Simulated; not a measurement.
## Two states of Mn2GeO4

```xyz
14
Lattice="5.2819 0.0000 0.0000 -0.0321 -2.9771 0.0000 0.0000 0.0000 23.6080" Properties=species:S:1:pos:R:3 pbc="T T T"
Mn    0.4054   -1.4410    7.6481
Mn    5.0108   -1.3590    1.8457
Mn    2.7735   -1.4527    6.7302
Mn    2.1148   -1.5224    3.1045
Ge    5.0798   -0.1534    4.7723
Ge    2.4005   -2.7752    0.3273
O     1.4557   -1.2437    4.8972
O     4.2481   -1.5235    4.3379
O     3.8286   -1.2802    8.8148
O     1.3146   -1.2984    0.5454
O     1.8963   -2.9023    7.5422
O     3.3117   -0.0628    1.8441
O     4.5796   -2.7931    6.2581
O     0.8119   -2.9742    2.8946
```

Method: PBE, with U_eff = 1.18 eV on Mn d (all-electron-ortho-atomic projectors); PAW, plane waves to 420 eV, 4×6×1 Γ-centred mesh, fermi-dirac occupations (width 0.1 eV), atoms fixed.

State A: Mn1 up, Mn2 down, Mn3 down, Mn4 up, O9 up (collinear spin). State B: Mn1 up, Mn2 up, Mn3 down, Mn4 down, O9 up (collinear spin).

**Question.** Compare the two self-consistent states.

**Answer.** State B is lower by 3.2 meV an atom at zero smearing; in free energy at this smearing B lies -2.5 meV an atom from A. So small a gap isn't resolved on this mesh where a state is a metal.

```tsv
state	free energy (meV/atom)	largest moment in a small sphere (μB)	net moment (μB/cell)	gap on mesh (eV)	pressure (GPa)	largest force (eV/Å)
A	2.5	3.93	1.19	metal	5.7	8.60
B	0.0	3.93	1.86	metal	5.7	8.51
```

Origin: a slab in vacuum, so it need not be a known compound. Caveats: the exchange-correlation potential is rough where the density is thin; another magnetic order, which this cell may not hold, can open a gap; the k mesh is coarse if the cell is a metal; atoms or cell far from equilibrium; stress is the mean over slab and vacuum.

Time and hardware: two timed runs behind this (inputs of 14 atoms) took 2.6 min of wall time each, on 2 threads (processor not recorded). The program was a development build.
